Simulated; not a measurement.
The calculation used DFT PBE, scalar-relativistic, plane waves, PAW. All cells share a 420 eV cutoff and Γ-centred k meshes spaced at most about 0.3 Å⁻¹ (about 0.25 or finer for metals, 2π included). No spin polarisation.

Each guess is relaxed in cell and atoms at zero pressure, on a coarse mesh first where it starts far from rest and then on a converged one. The steps can't lower the symmetry of the start, but it can rise. Energies are static (0 K, no zero-point motion).

Two unrelaxed guesses for In2As3:

A.

```xyz
5
Lattice="4.2195 0.0000 0.0000 0.0000 4.2195 0.0000 0.0000 0.0000 4.2195" Properties=species:S:1:pos:R:3 pbc="T T T"
In    2.1097    2.1097    2.1097
In    0.0000    0.0000    0.0000
As    0.0000    2.1097    2.1097
As    2.1097    0.0000    2.1097
As    2.1097    2.1097    0.0000
```

B.

```xyz
5
Lattice="4.7555 0.0000 0.0000 -2.3777 4.1184 0.0000 0.0000 0.0000 5.7418" Properties=species:S:1:pos:R:3 pbc="T T T"
In    0.0000    2.7456    0.7924
In    2.3778    1.3728    4.9494
As    0.0000    0.0000    0.0000
As    0.0000    2.7456    3.5886
As    2.3778    1.3728    2.1532
```

Question: Do they relax into the same structure? If not, which is lower?

Answer: No. B ends lower, by 0.70 eV/atom. A: Pm-3m at 15.0 Å³/atom → Pm-3m at 29.9 Å³/atom; B: P-3m1 at 22.5 Å³/atom → P-3m1 at 29.0 Å³/atom. Counting As atoms around In (those within 1.25 times the shortest such distance or 1.15 times the sum of covalent radii; the shortest distance is added where it is long for a bond; a slash parts the counts of unlike sites), the end of A has In 6/12 from 3.8 Å and the end of B has In 4. The end of B holds As–As nets (shortest 2.59 Å); in the end of A the shortest As–As distance is 3.75 Å. End of A. Conventional cell: a = 5.309 Å. Around In on its first site lie 6 As at 2.65 Å; around In on its second site lie 12 As at 3.75 Å (long contacts); As has 2 In at 2.65 Å, 4 In at 3.75 Å and 8 As at 3.75 Å. End of B. Conventional cell: a = 4.488 Å, c = 8.300 Å. In has 4 As at 2.76–2.91 Å; As on a site of symmetry -3m is surrounded by 6 In at 2.91 Å; around As on a site of symmetry 3m lie 3 As at 2.59 Å and 1 In at 2.76 Å.

Cells without such a test can be saddle points. Shaken at random and relaxed again, the end of B came back. Even the lowest of the cells shown lies +0.06 eV/atom against the elements. In P-3m1, Pm-3m an odd number of electrons in the primitive cell allows no gap without spin; a larger cell or a magnetic state could open one. Some structure types and database cells were kept out of the candidates from the start, so a known form may be missing.
